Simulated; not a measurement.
The calculation used DFT PBE, scalar-relativistic, plane waves, PAW. Several structures of MgSe from a search were relaxed, and the powder pattern of one of them was computed from 10° to 70° in 2θ (λ = 1.5406 Å).

Cu Kα1 powder pattern (kinematic, no thermal factors).
```
2θ (°)  relative intensity
 28.04                  51
 32.49                 100
 46.60                  72
 55.27                  23
 57.96                  25
 68.03                  11
```

Question: Which structure gives it?
A. Space group F-43m (No. 216), cubic, a = 5.995 Å. Mg has 4 Se at 2.60 Å; around Se lie 4 Mg at 2.60 Å.
B. Space group Fm-3m (No. 225), cubic, a = 5.508 Å. Mg is surrounded by 6 Se at 2.75 Å; around Se lie 6 Mg at 2.75 Å.
C. Space group P6_3mc (No. 186), hexagonal, a = 4.258 Å, c = 6.863 Å. Around Mg lie 4 Se at 2.59–2.60 Å; around Se lie 4 Mg at 2.59–2.60 Å.

Answer: B. Its strongest line, at 2θ = 32.49°, has d = λ/(2 sin θ) = 2.754 Å and is the (2 0 0) reflection of the conventional Fm-3m cell with a = 5.508 Å. The others have their strongest lines at 25.7° (F-43m); 27.4° (P6_3mc). In energy it lies 20 meV/atom above the lowest of those shown.

These are computed cells and needn't be stable.

Run times: 3 of the runs behind this (PBE cell relaxation; inputs of 2 to 4 atoms) took 1.8 to 8.5 s of wall time each, on one thread of AMD EPYC 9R45 (Zen 5). Launch command: `dft run input.yaml --threads 1 --pin off --max-ram 2560MiB --backend cpu --events-out ev --progress --plain --runs-dir out`. The hosts were shared, and the program was a development build.
